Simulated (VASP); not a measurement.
Runs of VASP 6.6.1 on PbSe2. It takes space group R3m (No. 160, trigonal). The conventional cell has a = 4.006 Å, b = 4.006 Å, c = 17.013 Å, α = 90.00°, β = 90.00°, γ = 120.00°. Pb (site symmetry 3m) has 6 Se at 2.91 to 2.95 Å as nearest neighbours. Se (site symmetry 3m) is surrounded by 3 Pb at 2.95 Å and 3 Se at 3.10 Å. Se (site symmetry 3m) has 3 Pb at 2.91 Å and 3 Se at 3.10 Å as nearest neighbours. The cell was built by a generator and needn't be a form met in nature.

```csv
k mesh,smearing,mesh quality,gap on the mesh (eV),pressure (GPa),largest force (eV/Å)
8 × 8 × 1,fermi-dirac 0.02 eV,coarse,-,-1.8,0.93
6 × 6 × 6,gaussian 0.01 eV,not flagged,none,-0.8,(a)
6 × 6 × 6,fermi-dirac 0.02 eV,not flagged,none,-0.8,0.24
6 × 6 × 6,methfessel-paxton 0.05 eV,not flagged,none,-0.8,0.24
```

Alike in all rows: task single point; level PBEsol; potentials or basis VASP PAW PBE potentials, release 64 (Pb_d, Se); no spin polarisation; cell as given; cutoff (eV) 520.

Question: Estimate the missing entries.

Answer: (a) 0.23.

Caveats: some runs use coarse meshes; the PAW data sets were made with another functional, which shifts forces and pressure a little.

A k mesh can miss the band edges, and the runs leave out spin-orbit coupling on Pb, Se.

A gap of «none» marks a metal or a gap under the smearing width.

Run times: 4 timed runs behind this (PBEsol single point; inputs of 3 atoms) took 48 to 62 s of wall time each, on one MPI rank of Intel Xeon 6975P-C (Granite Rapids). Launch command: `mpirun -np 1 vasp_std > vasp.out`. The hosts were shared, so the times are rough.
